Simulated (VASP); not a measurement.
# TiSi (Cmmm) in VASP: relaxation of cell and atoms with PBE

Aim: the relaxation of cell and atoms of TiSi with PBE.

All numbers are computed with VASP 6.6.1; they aren't measurements. Logs are shortened: lines on timing, memory, paths and dates and some standing lists are left out, and cuts for length are marked.

## (1) The crystal as given

It takes space group Cmmm (No. 65, orthorhombic). The conventional cell has a = 3.032 Å, b = 4.355 Å, c = 4.191 Å, α = 90.00°, β = 90.00°, γ = 90.00°. Around Ti (site symmetry mmm) lie 4 Si at 2.59 Å and 4 Ti at 2.65 Å. Si (site symmetry mmm) has 4 Ti at 2.59 Å and 4 Si at 2.65 Å as nearest neighbours.

The cell was built by a generator and needn't be a form met in nature.

## (2) Relaxation of cell and atoms, PBE

INCAR

```
ALGO = Fast
EDIFF = 1E-4
EDIFFG = -0.08
ENCUT = 520
GGA = PE
IBRION = 2
ISIF = 3
ISMEAR = 0
LASPH = T
LCHARG = F
LREAL = F
LWAVE = F
NELM = 60
NSW = 24
PREC = Normal
SIGMA = 0.15
```

KPOINTS

```
k-points
0
Gamma
  8 8 5
```

POSCAR

```
TiSi
1.0
    1.5158689900     -2.1775104200      0.0000000000
    1.5158689900      2.1775104200      0.0000000000
    0.0000000000      0.0000000000      4.1907432800
Ti Si
1 1
Direct
    0.0000000000      0.0000000000      0.0000000000
    0.5000000000      0.5000000000      0.5000000000
```

Potentials or basis: VASP PAW PBE potentials, release 64 (Ti_sv, Si).

Launch:

```console
cat potpaw_PBE.64/Ti_sv/POTCAR potpaw_PBE.64/Si/POTCAR > POTCAR
mpirun -np 1 vasp_std > vasp.out
```

OUTCAR:

```text
EDIFF = 1E-4
   EDIFFG = -0.08
   ENCUT = 520
   GGA = PE
   IBRION = 2
   ISIF = 3
   ISMEAR = 0
   LASPH = T
   LREAL = F
   NELM = 60
   NSW = 24
   PREC = Normal

 ion  position               nearest neighbor table
   1  0.000  0.000  0.000-   2 2.59   2 2.59   2 2.59   2 2.59   2 3.02   2 3.02   2 3.02   2 3.02

   2  0.500  0.500  0.500-   1 2.59   1 2.59   1 2.59   1 2.59   1 3.02   1 3.02   1 3.02   1 3.02

  LATTYP: Found a base centered orthorhombic cell.
 ALAT       =     3.0317379800
 B/A-ratio  =     1.4364766575
 C/A-ratio  =     1.3822907216

  Lattice vectors:

 A1 = (   1.5158689900,  -2.1775104200,   0.0000000000)
 A2 = (   1.5158689900,   2.1775104200,   0.0000000000)
 A3 = (   0.0000000000,   0.0000000000,   4.1907432800)

Analysis of symmetry for initial positions (statically):
=====================================================================
 Subroutine PRICEL returns:
 Original cell was already a primitive cell.

 Routine SETGRP: Setting up the symmetry group for a
 base centered orthorhombic supercell.

 Subroutine GETGRP returns: Found  8 space group operations
 (whereof  8 operations were pure point group operations)
 out of a pool of  8 trial point group operations.

The static configuration has the point symmetry D_2h.

Analysis of symmetry for dynamics (positions and initial velocities):
=====================================================================
 Subroutine PRICEL returns:
 Original cell was already a primitive cell.

 Routine SETGRP: Setting up the symmetry group for a
 base centered orthorhombic supercell.

 Subroutine GETGRP returns: Found  8 space group operations
 (whereof  8 operations were pure point group operations)
 out of a pool of  8 trial point group operations.

The dynamic configuration has the point symmetry D_2h.

 Subroutine INISYM returns: Found  8 space group operations
 (whereof  8 operations are pure point group operations),
 and found     1 'primitive' translations

----------------------------------------------------------------------------------------

                                     Primitive cell

  volume of cell :      27.6658

  direct lattice vectors                    reciprocal lattice vectors
     1.515868990 -2.177510420  0.000000000     0.329843808 -0.229620026  0.000000000
     1.515868990  2.177510420  0.000000000     0.329843808  0.229620026  0.000000000
     0.000000000  0.000000000  4.190743280     0.000000000  0.000000000  0.238621155

  length of vectors
     2.653188728  2.653188728  4.190743280     0.401898363  0.401898363  0.238621155

  position of ions in fractional coordinates (direct lattice)
     0.000000000  0.000000000  0.000000000
     0.500000000  0.500000000  0.500000000

  ion indices of the primitive-cell ions
   primitive index   ion index
                 1           1
                 2           2

----------------------------------------------------------------------------------------

 KPOINTS: k-points

Automatic generation of k-mesh.
 Grid dimensions read from file:
 generate k-points for:    8    8    5

 Generating k-lattice:

  Cartesian coordinates                     Fractional coordinates (reciprocal lattice)
     0.041230476 -0.028702503  0.000000000     0.125000000  0.000000000  0.000000000
     0.041230476  0.028702503  0.000000000     0.000000000  0.125000000  0.000000000
     0.000000000  0.000000000  0.047724231     0.000000000  0.000000000  0.200000000

  Length of vectors
     0.050237295  0.050237295  0.047724231

  Shift w.r.t. Gamma in fractional coordinates (k-lattice)
     0.000000000  0.000000000  0.000000000

 Subroutine IBZKPT returns following result:
 ===========================================

 Found     63 irreducible k-points:

 Following reciprocal coordinates:
            Coordinates               Weight
  0.000000  0.000000  0.000000      1.000000
  0.125000  0.000000  0.000000      4.000000
  0.250000  0.000000  0.000000      4.000000
  0.375000  0.000000  0.000000      4.000000
  0.500000  0.000000  0.000000      2.000000
  0.125000  0.125000  0.000000      2.000000
[... 16 lines left out ...]
  0.125000  0.000000  0.200000      8.000000
  0.250000  0.000000  0.200000      8.000000
 [... further k-points ...]
   k-points           NKPTS =     63   k-points in BZ     NKDIM =     63   number of bands    NBANDS=     12
   number of dos      NEDOS =    301   number of ions     NIONS =      2
   total plane-waves  NPLWV =   6144
   dimension x,y,z NGX =    16 NGY =   16 NGZ =   24
   dimension x,y,z NGXF=    32 NGYF=   32 NGZF=   48
   ions per type =               1   1
   NGX,Y,Z   is equivalent  to a cutoff of  10.03, 10.03,  9.52 a.u.
   NGXF,Y,Z  is equivalent  to a cutoff of  20.05, 20.05, 19.04 a.u.
 SYSTEM =  unknown system
   PREC   = normal    normal or accurate (medium, high low for compatibility)
   ISTART =      0    job   : 0-new  1-cont  2-samecut
   ICHARG =      2    charge: 1-file 2-atom 10-const
   ISPIN  =      1    spin polarized calculation?
   LNONCOLLINEAR =      F non collinear calculations
   LSORBIT =      F    spin-orbit coupling
   LASPH  =      T    aspherical Exc in radial PAW
   ENCUT  =  520.0 eV  38.22 Ry    6.18 a.u.   4.93  4.93  7.79*2*pi/ulx,y,z
   NELM   =     60;   NELMIN=  2; NELMDL= -5     # of ELM steps
   EDIFF  = 0.1E-03   stopping-criterion for ELM
   LREAL  =      F    real-space projection
   EDIFFG = -.8E-01   stopping-criterion for IOM
   NSW    =     24    number of steps for IOM
   IBRION =      2    ionic relax: 0-MD 1-quasi-New 2-CG
   NFREE  =      1    steps in history (QN), initial steepest desc. (CG)
   ISIF   =      3    stress and relaxation
   ISYM   =      2    0-nonsym 1-usesym 2-fastsym
   POTIM  = 0.5000    time-step for ionic-motion
   TEBEG  =    0.0;   TEEND  =   0.0 temperature during run
   PSTRESS=    0.0 pullay stress
   NELECT =      16.0000    total number of electrons
   NUPDOWN=      -1.0000    fix difference up-down
   EMIN   =  10.00;   EMAX   =-10.00  energy-range for DOS
   EFERMI =   0.00;   METHOD = LEGACY
   ISMEAR =     0;   SIGMA  =   0.15  broadening in eV -4-tet -1-fermi 0-gaus
   EFERMI_NEDOS =   21; number of points for ismear=-14 and -15
   IALGO  =     68    algorithm
   IMIX   =      4    mixing-type and parameters
     AMIX     =   0.40;   BMIX     =  1.00
     AMIX_MAG =   1.60;   BMIX_MAG =  1.00
  volume/ion in A,a.u.               =      13.83        93.35
  Fermi-wavevector in a.u.,A,eV,Ry     =   1.363956  2.577504 25.311968  1.860377
  Thomas-Fermi vector in A             =   2.490314
   LORBIT       =      0    0 simple, 1 ext, 2 COOP (PROOUT), +10 PAW based schemes
   GGA     = PE    functional components
   LHFCALC =     F    Hartree Fock is set to
   AEXX    =    0.0000 exact exchange contribution
   IVDW    =     0    specifies the selected vdW correction
   LEPSILON=     F    determine dielectric tensor
   LRPA    =     F    only Hartree local field effects (RPA)
 conjugate gradient relaxation of ions
 non-spin polarized calculation
 RMM-DIIS sequential band-by-band and
 Gauss-broadening in eV      SIGMA  =   0.15
  energy-cutoff  :      520.00
  volume of cell :       27.67
 maximum number of plane-waves:       758
   NGX =  9   NGY =  9   NGZ = 15

--------------------------------------- Ionic step        1  -------------------------------------------

 number of electron      16.0000006 magnetization

 Free energy of the ion-electron system (eV)
  ---------------------------------------------------
  ext. energy  EPLUGINS =         0.00000000
  ---------------------------------------------------
  free energy    TOTEN  =       -13.98788041 eV

  energy without entropy =      -13.96658268  energy(sigma->0) =      -13.97723155

------------------------ aborting loop because EDIFF is reached ----------------------------------------

  FORCE on cell =-STRESS in cart. coord.  units (eV):
  Direction    XX          YY          ZZ          XY          YZ          ZX
  --------------------------------------------------------------------------------------
  -------------------------------------------------------------------------------------
  Total        2.9722813      1.9335434      0.0391907     -0.0000000      0.0000000      0.0000000
  in kB      172.1303806    111.9751218      2.2696049     -0.0000000      0.0000000      0.0000000
  external PRESSURE =      95.4583691 kB  Pullay stress =       0.0000000 kB
[... 89 lines left out ...]
  FREE ENERGIE OF THE ION-ELECTRON SYSTEM (eV)
  ---------------------------------------------------
  free  energy   TOTEN  =       -14.1130585922 eV

  energy  without entropy=      -14.0918670772  energy(sigma->0) =      -14.10246283

 E-fermi :   9.9189     XC(G=0): -11.6830

 val. band max:        9.9154097879   @ k =   0.2500   0.2500   0.4000
 cond. band min:       9.9409366134   @ k =   0.0000   0.0000   0.2000
 fundamental gap:      0.0255268255
 Fermi energy:         9.9188927448

 k-point     1 :       0.0000    0.0000    0.0000
  band No.  band energies     occupation
      1     -46.7535      2.00000
      2     -23.1408      2.00000
      3     -22.7925      2.00000
      4     -22.7219      2.00000
      5      -1.5807      2.00000
      6       7.7418      2.00000
      7       8.8464      2.00000
      8       8.8902      2.00000
      9      11.4820      0.00000
     10      12.2460      0.00000
     11      12.5651      0.00000
     12      16.7617      0.00000
[... 333 lines left out ...]
      1     -46.7249      2.00000
      2     -23.1283      2.00000
      3     -22.9913      2.00000
      4     -22.7400      2.00000
      5      -0.0781      2.00000
      6       6.6188      2.00000
      7       7.6772      2.00000
      8       9.2409      2.00000
      9      11.7100      0.00000
     10      11.9219      0.00000
     11      12.1168      0.00000
     12      13.2821      0.00000

 [... further k-points ...]

[... ionic steps 4 to 11 ...]

--------------------------------------- Ionic step       12  -------------------------------------------

 number of electron      16.0000021 magnetization

------------------------ aborting loop because EDIFF is reached ----------------------------------------
[... 67 lines left out ...]
--------------------------------------- Ionic step       14  -------------------------------------------

 number of electron      16.0000015 magnetization

 Free energy of the ion-electron system (eV)
  ---------------------------------------------------
  ext. energy  EPLUGINS =         0.00000000
  ---------------------------------------------------
  free energy    TOTEN  =       -14.31767023 eV

  energy without entropy =      -14.30217735  energy(sigma->0) =      -14.30992379

 E-fermi :  10.2590     XC(G=0): -11.7588

 val. band max:       10.2368993893   @ k =   0.5000   0.3750   0.2000
 cond. band min:      10.2600909813   @ k =   0.5000   0.2500   0.4000
 fundamental gap:      0.0231915920
 Fermi energy:        10.2589632351

 k-point     1 :       0.0000    0.0000    0.0000
  band No.  band energies     occupation
      1     -46.4919      2.00000
      2     -22.9013      2.00000
      3     -22.4630      2.00000
      4     -22.3851      2.00000
      5      -1.5679      2.00000
      6       7.7730      2.00000
      7       8.4543      2.00000
      8       9.0122      2.00000
      9      11.9391      0.00000
     10      12.5217      0.00000
     11      13.2391      0.00000
     12      16.5269      0.00000
[... 374 lines left out ...]
  FREE ENERGIE OF THE ION-ELECTRON SYSTEM (eV)
  ---------------------------------------------------
  free  energy   TOTEN  =       -14.3176702283 eV

  energy  without entropy=      -14.3021773454  energy(sigma->0) =      -14.30992379

 reached required accuracy - stopping structural energy minimisation
```

Wall time 88 s (1 thread of Intel Xeon Platinum 8259CL at 2.50GHz (Skylake/Cascade Lake), shared host); peak memory 0.14 GiB.

Results:

```
Free energy                            : -14.3177 eV
Relaxed volume                         : 14.54 Å³/atom
Relaxed cell                           : a = 2.774 Å, b = 2.774 Å, c = 3.813 Å, α = 90.00°, β = 90.00°, γ = 97.56°
Space group after relaxing (to 0.05 Å) : Cmmm (No. 65)
Energy gained by relaxing              : 164.9 meV/atom
Ionic steps                            : 14
Pressure after relaxing                : -0.1 GPa
Band gap on the k mesh                 : none (metal or under the smearing width)
```

Stress tensor (GPa, compression positive):
```
-0.32  0.00  0.00
 0.00  0.36  0.00
 0.00  0.00 -0.41
```

Step by step:
| step | energy change (eV) | largest force (eV/Å) | pressure (GPa) | volume (Å³) |
| --- | --- | --- | --- | --- |
| 1 | 0.0000 | 0.0000 | 9.55 | 27.67 |
| 2 | -0.1219 | 0.0000 | -5.57 | 31.06 |
| 3 | -0.1252 | 0.0000 | -4.42 | 30.59 |
| 4 | -0.2215 | 0.0000 | -2.31 | 30.33 |
| 5 | -0.2618 | 0.0000 | 0.79 | 29.84 |
| 6 | -0.2613 | 0.0000 | 1.04 | 29.74 |
| 7 | -0.2838 | 0.0000 | -1.11 | 30.12 |
| 8 | -0.2842 | 0.0000 | -1.14 | 30.08 |
| 9 | -0.3078 | 0.0000 | -0.40 | 29.56 |
| 10 | -0.2981 | 0.0000 | 5.96 | 27.92 |
| 11 | -0.3256 | 0.0000 | 1.65 | 28.86 |
| 12 | -0.3255 | 0.0000 | 2.09 | 28.72 |
| 13 | -0.3216 | 0.0000 | -2.09 | 29.57 |
| 14 | -0.3298 | 0.0000 | -0.12 | 29.08 |

Final structure:
```
Ti Si
1.0
     1.82757   -2.08627    0.00000
     1.82757    2.08627    0.00000
     0.00000    0.00000    3.81338
Ti Si
1 1
Direct
  0.00000 0.00000 0.00000
  0.50000 0.50000 0.50000
```

Levels at points of the mesh, in eV from the Fermi level:
| k point | band 5 | band 6 | band 7 | band 8 | band 9 | band 10 | band 11 | band 12 |
| --- | --- | --- | --- | --- | --- | --- | --- | --- |
| (0.00, 0.00, 0.00) | -11.83 | -2.49 | -1.80 | -1.25 | 1.68 | 2.26 | 2.98 | 6.27 |
| (0.50, 0.00, 0.00) | -7.71 | -6.41 | -2.95 | -0.84 | 1.57 | 2.34 | 4.21 | 4.69 |
| (0.50, 0.50, 0.00) | -5.79 | -3.70 | -1.75 | -1.28 | -0.91 | -0.42 | 2.72 | 3.12 |

Caveat: the relaxation stopped at a loose force limit of 0.08 eV/Å, so its end isn't a converged minimum.
